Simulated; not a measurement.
Ca$_{2}$CdSb$_{2}$: input and output

The input, for the program (plane waves, PAW):

```yaml
crystal:
  lattice:
    - [4.48343, 0.0, 0.0]
    - [2.241715, -8.572718, 0.0]
    - [0.0, 0.0, -7.418336]
  atoms:
    - { symbol: Ca, position: [0.30024, 0.39952, 0.4339] }
    - { symbol: Ca, position: [0.69976, 0.60048, 0.9339] }
    - { symbol: Ca, position: [0.46813, 0.06374, 0.77097] }
    - { symbol: Ca, position: [0.53187, 0.93626, 0.27097] }
    - { symbol: Cd, position: [0.09918, 0.80164, 0.60716] }
    - { symbol: Cd, position: [0.90082, 0.19836, 0.10716] }
    - { symbol: Sb, position: [0.06407, 0.87186, 0.98353] }
    - { symbol: Sb, position: [0.93593, 0.12814, 0.48353] }
    - { symbol: Sb, position: [0.32003, 0.35994, 0.99999] }
    - { symbol: Sb, position: [0.67997, 0.64006, 0.49999] }
  symmetry: { tolerance: 0.0003 }
kpoints:
  mp_grid: { grid: [6, 6, 4], shift: [0, 0, 0] }
  band_path:
    path:
      - [0.0, 0.0, 0.0]
      - [0.0, -0.5, 0.0]
      - [-0.46581042, -0.73290521, 0.0]
      - [-0.53418958, -0.26709479, 0.0]
      - [0.0, 0.0, 0.0]
      - [0.0, 0.0, 0.5]
      - [-0.53418958, -0.26709479, 0.5]
      - [-0.46581042, -0.73290521, 0.5]
      - [0.0, -0.5, 0.5]
      - [0.0, -0.5, 0.0]
      - [0.0, 0.0, 0.0]
    npoints: 7
magnetization:
  spin_polarized: false
scf:
  occupations: { method: fermi_dirac }
  lower_state_search: "off"
  max_iter: 200
hamiltonian:
  pseudopotentials: { kind: paw }
  xc: r2scan
basis:
  ecutwfc: 500
  fft_grid_basis: typed
output:
  forces: true
  stress: true
  eigenvalues: true
  populations: true
  elf: true
  write_potential: true
  volumetric_format: npy
  dos:
    e_range: [-12, 8]
    de: 0.05
    projected: { site_lists: { Ca: [Ca], Cd: [Cd], Sb: [Sb] } }
checkpoint:
  read: saved_state
```

Run as

```sh
dft run input.yaml --threads 1 --pin off --max-ram 2560MiB --backend cpu --events-out ev --progress --plain --runs-dir out
```

The run starts from an earlier solution of this cell. 

Parts of the output:

```
SCF iter   1: F=-49828.9918 eV  Δρ=7.22e-4  dr2=1.07e-3  dr2_τ=3.98e-4
SCF iter   2: F=-49828.9923 eV  Δρ=3.96e-4  dr2=3.26e-4  dr2_τ=7.77e-5
SCF iter   3: F=-49828.9923 eV  Δρ=7.61e-5  dr2=2.39e-5  dr2_τ=1.77e-6
SCF iter   4: F=-49828.9925 eV  Δρ=2.36e-5  dr2=1.68e-6  dr2_τ=2.28e-7
SCF iter   5: F=-49828.9925 eV  Δρ=6.48e-6  dr2=1.08e-7  dr2_τ=9.75e-9
SCF iter   6: F=-49828.9925 eV  Δρ=2.30e-6  dr2=1.41e-8  dr2_τ=7.34e-10
Free energy (F): -49828.9925 eV
Harris-Foulkes:  -49828.9925 eV  (|F-HF|=1.89e-10)
Internal energy: -49828.9918 eV  (E = F + TS)
E sigma→0 (E₀):  -49828.9922 eV
Entropy (-TS):   -0.0007 eV (-0.069 meV/atom)
Fermi energy:    9.5766 eV
--- Per-component energies (eV) ---
  E_band       = -2298.9283
  E_kinetic    = 2958.7474
  E_local      = -18170.4803  (includes V_loc(G=0)·N_el)
  E_nonlocal   = 1775.3454
  E_hartree    = 8058.5777
  E_xc         = -1399.4123
  E_vxc        = -1687.2869  (∫ρ·V_xc dr)
  E_paw        = -30078.3928  (= ΣΔE_a)
  E_vpaw       = -3401.7724  (= ΣTr[D̂ρ^β])
  E_aug_tail   =  0.0000  (compensation charges beyond the density's cutoff)
  E_vtau       = 109.3567  (kinetic-family band-sum trace: ∫τ·v_τ [+ j·A + Jᵃ·Aᵃ] dr)
  E_ewald      = -12973.3888
  E_core_change = 0.0119  (= ΣΔE_core)
  E_smearing   = -0.0007  (= −TS)
--- Forces (eV/Å), atoms counted from 1 ---
  atom   1  Ca     0.0000     0.1764    -0.0203
  atom   2  Ca     0.0000    -0.1764    -0.0203
  atom   3  Ca     0.0000     0.2216     0.0503
  atom   4  Ca     0.0000    -0.2216     0.0503
  atom   5  Cd     0.0000    -0.2445    -0.0419
  atom   6  Cd     0.0000     0.2445    -0.0419
  atom   7  Sb     0.0000     0.2064    -0.1533
  atom   8  Sb     0.0000    -0.2064    -0.1533
  atom   9  Sb     0.0000    -0.3189     0.1653
  atom  10  Sb     0.0000     0.3189     0.1653
--- Stress (GPa, compression-positive) ---
        4.1340       0.0000       0.0000
        0.0000       3.0268       0.0000
        0.0000       0.0000       2.4403
  P = ⅓ Tr σ = 3.2004 GPa (32.004 kbar)
--- Löwdin populations: 10 sites ---
  site symbol       q [e]
     0     Ca      8.4480
     1     Ca      8.4480
     2     Ca      8.4881
     3     Ca      8.4881
     4     Cd     18.8706
     5     Cd     18.8706
     6     Sb     16.6808
     7     Sb     16.6808
     8     Sb     16.6472
     9     Sb     16.6472
  spilling = 0.0124 (of n_electrons = 140.0000)
```

Origin: a known structure type with other elements, at an estimated volume, so it need not be a known compound.

Problem. What did the run cost?

Solution. Cost: 13 min on 1 thread of Arm Neoverse N1 (shared host), peak memory 2 GiB (start from a saved density).
